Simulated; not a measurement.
# Li started in the widest void in spinel ZnGa2O4, 57 atoms, charge +1 (first site at 0.500, 0.710, 0.290 in fractions of the cell)

All numbers come from an electronic-structure code (PAW, plane waves, no spin–orbit coupling) at the single k point (¼, ¼, ¼) without its symmetry partners. The atoms were relaxed with PBEsol in a fixed cell; other functionals are single points on those atoms unless said otherwise. The valence top and gap of the host come from its small cell on a dense mesh, with the band extrema sought between the mesh points, lined up by the mean potential, PBEsol gap 2.50 eV, HSE06 gap 4.36 eV, r²SCAN gap 3.20 eV. The charge correction uses an assumed dielectric constant of 10.4.

Cell: a = 8.340 Å, b = 8.340 Å, c = 8.340 Å, α = 90.00°, β = 90.00°, γ = 90.00°.

Nearest atoms after relaxation, from the placed atom (for vacancies from the middle of the vacant sites): O at 1.96 Å, O at 1.98 Å, O at 2.10 Å, Zn at 2.12 Å, Zn at 2.12 Å, O at 2.15 Å, O at 2.28 Å, O at 2.30 Å.

Chemical potentials μ are those of reference phases of the elements at zero temperature by the same functional (the usual solids, diamond for C, grey Sn, and the molecules H2, N2, O2, F2, Cl2, Br2 and S8).

```csv
functional,E(defect) − E(host) − Σ nμ + q·E_VBM (eV),monopole (eV),alignment (eV),formation energy at E_F = VBM (eV),moment (μB),"wall time, shared host"
PBEsol,-2.73,0.24,0.00,-2.49,0 (no spin),26 s on NVIDIA H100 (relaxation)
HSE06,-3.71,0.24,0.00,-3.47,0 (no spin),39 s on NVIDIA H100
r²SCAN,-2.98,0.24,0.00,-2.74,0 (no spin),8.1 s on NVIDIA H100
```

(1) How does the monopole term follow by hand for this cubic cell?

HSE06 one-electron levels near the gap (the ten most localised at most), from the host's valence top, not corrected for the charge's images:

```tsv
level (eV)	spin	filling	atoms sharing it	element of the atom with most weight
-0.25	both	2.00	30.9	spread
-0.20	both	2.00	31.2	spread
-0.19	both	2.00	30.2	spread
-0.17	both	2.00	30.9	spread
-0.04	both	2.00	26.6	spread
-0.01	both	2.00	34.8	spread
0.03	both	2.00	31.9	spread
0.06	both	2.00	23.4	spread
0.06	both	2.00	33.5	spread
```

r²SCAN one-electron levels near the gap (the ten most localised at most), from the host's valence top, not corrected for the charge's images:

```csv
level (eV),spin,filling,atoms sharing it,element of the atom with most weight
-0.30,both,2.00,30.7,spread
-0.28,both,2.00,33.5,spread
-0.24,both,2.00,33.3,spread
-0.18,both,2.00,33.0,spread
-0.15,both,2.00,31.3,spread
-0.15,both,2.00,33.9,spread
-0.03,both,2.00,27.9,spread
0.00,both,2.00,34.8,spread
0.04,both,2.00,30.1,spread
0.07,both,2.00,26.2,spread
```

All elements are taken at their own reference at once; growth conditions shift these energies, within the limits that competing phases set.

One k point and a cell of this size can leave errors of several tenths of an eV in such numbers.

## Answers

(1) q²·α·e²/(4πε₀)/(2εL) with the Madelung constant α = 2.837 and e²/4πε₀ = 14.40 eV·Å: 1 × 2.837 × 14.40 / (2 × 10.4 × 8.340) = 0.24 eV.
